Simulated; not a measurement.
# GeAs: the cost of one run

Program: an electronic-structure code. Level of theory: DFT PBE, scalar-relativistic, plane waves, PAW. These are calculated values, not measurements.

1 further run of the same task is left out (set aside as unsound or not needed).

### 1 The structure to begin with

The structure is hexagonal, space group P-6m2 (No. 187). Conventional cell: a = 4.316 Å, b = 4.316 Å, c = 5.610 Å, α = 90.00°, β = 90.00°, γ = 120.00°. Around Ge (site symmetry -6m2) lie 3 As at 2.49 Å. As (site symmetry -6m2) has 3 Ge at 2.49 Å as nearest neighbours.

Coordinates:

```xyz
2
Lattice="4.3164 0.0000 0.0000 -2.1582 3.7381 0.0000 0.0000 0.0000 5.6100" Properties=species:S:1:pos:R:3 pbc="T T T"
Ge    0.0000    2.4921    2.8050
As    2.1582    1.2460    2.8050
```

The cell was relaxed beforehand at this level, from a generated guess; it is a trial structure. At a tolerance of 0.05 Å it has space group P-6m2 (No. 187); it has 45.26 Å³/atom, an uncorrected energy of +0.59 eV/atom over the elements.

### 2 Electronic structure at the relaxed geometry

File input.yaml:

```yaml
crystal:
  lattice:
    - [4.3164048139, 0.0, 0.0]
    - [-2.1582024069, 3.7381162218, 0.0]
    - [0.0, 0.0, 5.6100389173]
  atoms:
    - { symbol: Ge, position: [0.3333333333, 0.6666666667, 0.5] }
    - { symbol: As, position: [0.6666666667, 0.3333333333, 0.5] }
basis:
  ecutwfc: 420
kpoints:
  mp_grid: { grid: [18, 18, 10] }
  band_path:
    path:
      - [[0.0, 0.0, 0.0], [0.5, 0.0, 0.0], [0.33333333, 0.33333333, 0.0], [0.0, 0.0, 0.0], [0.0, 0.0, 0.5], [0.5, 0.0, 0.5], [0.33333333, 0.33333333, 0.5], [0.0, 0.0, 0.5]]
      - [[0.5, 0.0, 0.5], [0.5, 0.0, 0.0]]
      - [[0.33333333, 0.33333333, 0.5], [0.33333333, 0.33333333, 0.0]]
    npoints: 14
hamiltonian:
  xc: pbe
scf:
  occupations: { method: gaussian, width: 0.1 }
  n_extra_bands: 6
output:
  forces: true
  stress: true
  eigenvalues: true
  populations: true
  dos: { projected: true, de: 0.02, nscf_kmesh: { grid: [22, 22, 12] } }
  bader: true
  write_density: true
  write_potential: true
  elf: true
  volumetric_format: npy
```

Command:

```bash
> dft run input.yaml --threads 1 --pin off --max-ram 2560MiB --backend cpu --events-out ev --progress --plain --runs-dir out
```

What time and memory should one allow on 1 thread of Intel Xeon at 2.50GHz (Skylake/Cascade Lake), shared host?

About 2.9 min, with a peak of 0.76 GiB.
